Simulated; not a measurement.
**Bi2O3: the band gap up the ladder of functionals**

The task here is to estimate one member of a computed series from the others.

Code: an electronic-structure code. PAW datasets, plane waves. (Calculated; spin-unpolarised; the phase may be known or hypothetical.)

## The system as given

The cell was relaxed beforehand with r2SCAN.

The symmetry is P-3m1 (No. 164, trigonal); conventional cell a = 3.861 Å, c = 5.934 Å, 15.32 Å³ an atom. Near Bi stand 7 O at 2.29–2.66 Å; near O stand 6 Bi at 2.66 Å; near O stand 4 Bi at 2.29–2.35 Å.

The structure in full:

```cif
data_structure
_symmetry_space_group_name_H-M 'P 1'
_symmetry_Int_Tables_number 1
_cell_length_a 3.8610
_cell_length_b 3.8610
_cell_length_c 5.9339
_cell_angle_alpha 90.000
_cell_angle_beta 90.000
_cell_angle_gamma 120.000
_cell_volume 76.61
loop_
_atom_site_label
_atom_site_type_symbol
_atom_site_fract_x
_atom_site_fract_y
_atom_site_fract_z
_atom_site_occupancy
Bi1 Bi 0.33333 0.66667 0.24434 1
Bi2 Bi 0.66667 0.33333 0.75566 1
O1 O 0.00000 0.00000 0.00000 1
O2 O 0.33333 0.66667 0.63109 1
O3 O 0.66667 0.33333 0.36891 1
```

Set-up of the first run:

Input file input.yaml:

```yaml
crystal:
  lattice:
    - [3.8610186299, 0.0, 0.0]
    - [-1.9305093149, 3.343740218, 0.0]
    - [0.0, 0.0, 5.9339048821]
  atoms:
    - { symbol: Bi, position: [0.3333333333, 0.6666666667, 0.2443391815] }
    - { symbol: Bi, position: [0.6666666667, 0.3333333333, 0.7556608185] }
    - { symbol: O, position: [0.0, 0.0, 0.0] }
    - { symbol: O, position: [0.3333333333, 0.6666666667, 0.6310922987] }
    - { symbol: O, position: [0.6666666667, 0.3333333333, 0.3689077013] }
kpoints:
  mp_grid: { grid: [12, 12, 4] }
  band_path:
    path:
      - [[0.0, 0.0, 0.0], [0.5, 4.799614880506e-17, -1.223816502177e-33], [0.3333333333333, 0.3333333333333, -2.817899924743e-33], [0.0, 0.0, 0.0], [-1.705218642197e-50, -1.21480785778e-49, 0.5], [0.5, 4.799614880506e-17, 0.5], [0.3333333333333, 0.3333333333333, 0.5], [-1.705218642197e-50, -1.21480785778e-49, 0.5]]
      - [[0.5, 4.799614880506e-17, 0.5], [0.5, 4.799614880506e-17, -1.223816502177e-33]]
      - [[0.3333333333333, 0.3333333333333, 0.5], [0.3333333333333, 0.3333333333333, -2.817899924743e-33]]
    npoints: 10
hamiltonian:
  xc: pbe
scf:
  occupations: { method: fermi_dirac, width: 0.02 }
  n_extra_bands: 5
output:
  forces: true
  stress: true
  eigenvalues: true
  write_density: true
  write_potential: true
  elf: true
  volumetric_format: npy
```

Run with:

```console
$ dft run input.yaml --threads 2 --pin off --max-ram 20275MiB --backend cpu --events-out ev --progress --plain --runs-dir out
```

Steps of the session up to this table: PBE band path; Single point with r2SCAN; HSE06; PBE+SOC; PBE0 at the same geometry; LDA at the same geometry; Single point with DDH-PBE0; Single point with r2SCANh.

One table of the session follows, with a row left open; its other results are not shown here.

| level | gap (eV) |
| --- | --- |
| PBE | 1.14 |
| r2SCAN | 1.48 |
| HSE06 | 1.98 |
| PBE+SOC | 0.90 |
| PBE0 | 2.65 |
| LDA | 1.09 |
| DDH-PBE0 | ? |
| r2SCANh | 2.05 |

**Question.** Estimate the row for DDH-PBE0.

The run gave: gap (eV): 1.83. In the column «gap (eV)» it lies between r2SCAN (1.48) and HSE06 (1.98).

Meshes: PBE 12×12×4, r2SCAN 12×12×4, HSE06 6×6×4, PBE+SOC 12×12×4, PBE0 6×6×4, LDA 12×12×4, DDH-PBE0 6×6×4, r2SCANh 6×6×4

Against HSE06, PBE is short by 0.84 eV, at 57 % of it, and r2SCAN 75 %. PBE0 lies 0.67 eV above HSE06, which differs from it by screening the long-range exchange.

Limits of these values: Warnings in the runs' records: stress scf threshold loose, stress exchange threshold loose.

Run times: 8 timed runs behind this (inputs of 5 atoms) needed 3.4 s to 2.5 min of wall time each (median 38 s), on 2 threads of AMD EPYC 7R13 (Zen 3), plus one NVIDIA H100 GPU for 5 of the runs. Of these: LDA single point, 3.4 s on 2 threads; PBE band structure, 4.2 s on 2 threads; r2SCAN single point, 7.1 s on 2 threads; PBE0 single point, 44 s on one NVIDIA H100 GPU, with 2 threads; r2SCANh single point, 48 s on one NVIDIA H100 GPU, with 2 threads; HSE06 single point, 70 s on one NVIDIA H100 GPU, with 2 threads. The times give a sense of scale, and aren't a controlled comparison. The hosts were shared, and the program was a development build.
